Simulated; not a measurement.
# V started on a Li site in rocksalt LiCl, 64 atoms, charge +2

Theory: DFT, PBEsol, PAW, plane waves.

Command:

```sh
dft run in.yaml --threads 7 --pin off --max-ram 13300MiB --runs-dir r --events-out ev --progress --plain
```

The input less its lattice and atoms:

```yaml
crystal:
  symmetry: { detect: false }
kpoints:
  mp_grid: { grid: [1, 1, 1], shift: [0.25, 0.25, 0.25] }
hamiltonian:
  xc: pbesol
total_charge: 2
scf:
  occupations: { method: fermi_dirac, width: 0.01 }
relax:
  f_tol: 0.03
  max_steps: 80
  escape_saddle: false
  adjacent_minimum: "off"
output:
  forces: true
  eigenvalues: true
  populations: true
  charged_corrections: { epsilon: 11 }
```

Start:

```
Cl Li V
1.0
    10.13271    0.00000    0.00000
     0.00000   10.13271    0.00000
     0.00000    0.00000   10.13271
Cl Li V
32 31 1
Direct
  0.25188 0.99867 0.99958
  0.25223 0.99948 0.50077
  0.25222 0.50362 0.00298
  0.24752 0.49982 0.49861
  0.74823 0.99835 0.00137
  0.74891 0.00118 0.50155
  0.75113 0.49802 0.99874
  0.75090 0.50350 0.50256
  0.99981 0.24934 0.99572
  0.99784 0.25283 0.49741
  0.00273 0.75126 0.99996
  0.99923 0.74976 0.50008
  0.50225 0.25159 0.99788
  0.50151 0.24794 0.50058
  0.50025 0.75260 0.00058
  0.50140 0.74930 0.49773
  0.99511 0.99865 0.25155
  0.99974 0.00123 0.75323
  0.99780 0.49951 0.24746
  0.99904 0.49796 0.75118
  0.50092 0.00067 0.24978
  0.49824 0.99891 0.75259
  0.49971 0.49832 0.25233
  0.49832 0.50064 0.74641
  0.25236 0.24955 0.24784
  0.24759 0.24931 0.75097
  0.25023 0.74819 0.25116
  0.25060 0.75140 0.75190
  0.75025 0.25044 0.24921
  0.75094 0.25245 0.75048
  0.75025 0.75073 0.24813
  0.75374 0.75128 0.75102
  0.00161 0.00040 0.99646
  0.00252 0.00272 0.49908
  0.99795 0.49642 0.00249
  0.99835 0.49762 0.49810
  0.50258 0.00261 0.99909
  0.50356 0.99819 0.50146
  0.49891 0.50302 0.99704
  0.24926 0.24854 0.00072
  0.24914 0.24980 0.49927
  0.24531 0.74733 0.99892
  0.24751 0.74916 0.50169
  0.74881 0.25196 0.99865
  0.75001 0.24560 0.50436
  0.75080 0.75234 0.99833
  0.75162 0.75078 0.49974
  0.25196 0.99800 0.25132
  0.25220 0.00383 0.75077
  0.24490 0.49778 0.24837
  0.24998 0.49898 0.74800
  0.74579 0.00145 0.25049
  0.75311 0.99864 0.74550
  0.74844 0.49720 0.24844
  0.75033 0.49683 0.75138
  0.00120 0.24773 0.24621
  0.00171 0.24917 0.75177
  0.99929 0.75377 0.24822
  0.99894 0.75547 0.75148
  0.50175 0.25182 0.25031
  0.50091 0.24857 0.74798
  0.49784 0.75225 0.25179
  0.49842 0.75237 0.75169
  0.49978 0.49684 0.49818
```

Steps:

```tsv
step	energy less the first (eV)	largest force component (eV/Å)
start	0.000	1.558
1	-1.438	0.134
2	-1.468	0.132
3	-1.504	0.008
```

A structure on the way, about -1.47 eV from the start:

```
Cl Li V
1.0
    10.13271    0.00000    0.00000
     0.00000   10.13271    0.00000
     0.00000    0.00000   10.13271
Cl Li V
32 31 1
Cartesian
  2.5494 10.1323 0.0075
  2.5763 0.0027 5.0684
  2.5841 5.0740 0.0011
  2.7347 5.0640 5.0624
  7.5781 0.0098 10.1301
  7.5478 10.1306 5.0788
  7.5535 5.0714 10.1220
  7.4511 5.0755 5.0675
  10.1320 2.5451 0.0033
  10.1311 2.5761 5.0654
  0.0068 7.5908 0.0009
  10.1288 7.5508 5.0691
  5.0682 2.5789 10.1285
  5.0774 2.7102 5.0781
  5.0710 7.5477 0.0060
  5.0700 7.4258 5.0550
  10.1303 0.0035 2.5494
  0.0007 0.0089 7.5832
  10.1307 5.0655 2.5593
  0.0044 5.0658 7.5555
  5.0754 0.0083 2.5776
  5.0643 0.0047 7.5585
  5.0844 5.0574 2.7025
  5.0563 5.0737 7.4023
  2.5581 2.5642 2.5586
  2.5582 2.5591 7.5713
  2.5612 7.5696 2.5701
  2.5565 7.5671 7.5666
  7.5566 2.5664 2.5637
  7.5677 2.5649 7.5646
  7.5628 7.5611 2.5657
  7.5686 7.5714 7.5782
  0.0068 0.0007 10.1028
  0.0163 0.0060 5.0481
  10.1108 5.0531 0.0101
  0.0081 5.0502 5.0577
  5.0791 0.0024 10.1211
  5.0759 10.1240 5.0690
  5.0562 5.0750 10.1000
  2.5128 2.5052 0.0094
  2.4494 2.4551 5.0639
  2.4900 7.5955 10.1191
  2.4408 7.6709 5.0713
  7.5985 2.5381 10.1255
  7.6742 2.4392 5.0846
  7.6119 7.6432 10.1313
  7.6727 7.6557 5.0660
  2.5351 10.1234 2.5228
  2.5364 0.0177 7.6235
  2.4392 5.0627 2.4472
  2.4532 5.0624 7.6657
  7.6023 0.0024 2.5097
  7.6335 10.1129 7.5940
  7.6706 5.0532 2.4488
  7.6779 5.0479 7.6650
  10.1238 2.5083 2.5136
  0.0140 2.5258 7.6394
  10.1201 7.6419 2.5096
  10.1104 7.6397 7.6215
  5.0665 2.4766 2.4657
  5.0713 2.4557 7.6735
  5.0531 7.6829 2.4752
  5.0469 7.6913 7.6904
  5.0983 5.0695 5.0477
```

End:

```xyz
64
Lattice="10.1327 0.0000 0.0000 0.0000 10.1327 0.0000 0.0000 0.0000 10.1327" Properties=species:S:1:pos:R:3 pbc="T T T"
Cl    2.5525    0.0005   10.1310
Cl    2.5817   10.1325    5.0647
Cl    2.5803    5.0671   10.1287
Cl    2.7132    5.0680    5.0644
Cl    7.5794    0.0016   10.1306
Cl    7.5530   10.1309    5.0662
Cl    7.5509    5.0668   10.1312
Cl    7.4221    5.0663    5.0648
Cl    0.0004    2.5526   10.1309
Cl    0.0020    2.5794    5.0647
Cl   10.1326    7.5797   10.1300
Cl   10.1302    7.5512    5.0650
Cl    5.0657    2.5815    0.0005
Cl    5.0688    2.7126    5.0658
Cl    5.0646    7.5537   10.1315
Cl    5.0664    7.4214    5.0637
Cl   10.1314   10.1325    2.5522
Cl    0.0002    0.0014    7.5753
Cl   10.1304    5.0669    2.5752
Cl   10.1299    5.0667    7.5518
Cl    5.0659    0.0010    2.5777
Cl    5.0661    0.0032    7.5512
Cl    5.0667    5.0682    2.7096
Cl    5.0664    5.0665    7.4182
Cl    2.5583    2.5597    2.5566
Cl    2.5589    2.5593    7.5723
Cl    2.5565    7.5741    2.5572
Cl    2.5592    7.5759    7.5704
Cl    7.5742    2.5590    2.5586
Cl    7.5754    2.5606    7.5723
Cl    7.5719    7.5745    2.5563
Cl    7.5718    7.5761    7.5741
Li    0.0022    0.0006   10.1257
Li    0.0032   10.1324    5.0611
Li   10.1291    5.0660   10.1299
Li   10.1313    5.0635    5.0636
Li    5.0680   10.1319   10.1304
Li    5.0652   10.1289    5.0646
Li    5.0660    5.0676   10.1294
Li    2.5118    2.5131   10.1304
Li    2.4372    2.4342    5.0649
Li    2.5061    7.6214   10.1306
Li    2.4338    7.6963    5.0640
Li    7.6218    2.5115    0.0019
Li    7.7015    2.4336    5.0670
Li    7.6193    7.6264   10.1316
Li    7.6976    7.6975    5.0682
Li    2.5103   10.1324    2.5081
Li    2.5129    0.0017    7.6232
Li    2.4326    5.0659    2.4305
Li    2.4307    5.0689    7.6942
Li    7.6192   10.1319    2.5099
Li    7.6238    0.0029    7.6204
Li    7.6977    5.0674    2.4320
Li    7.6945    5.0677    7.6947
Li   10.1321    2.5084    2.5079
Li    0.0023    2.5119    7.6234
Li   10.1274    7.6246    2.5093
Li   10.1309    7.6254    7.6205
Li    5.0650    2.4348    2.4355
Li    5.0698    2.4390    7.6987
Li    5.0612    7.6981    2.4339
Li    5.0665    7.6995    7.6964
V     5.0676    5.0667    5.0633
```

Self-consistency was reached.

Time: 46 s of wall time on 7 threads of a Neoverse-V2 processor, on a host shared with other runs; peak host memory 1.8 GiB.

(1) How much energy did the relaxation gain, and which atom moved most?

The run had no spin, and a state with a moment may lie lower. The one k point has no symmetry partners, which can distort the end along one axis.

Results:

(1) 1.50 eV in 3 steps, from a start with small random displacements; atom 4 (Cl) moved 0.21 Å, the median atom 0.06 Å (drift of the whole cell removed).
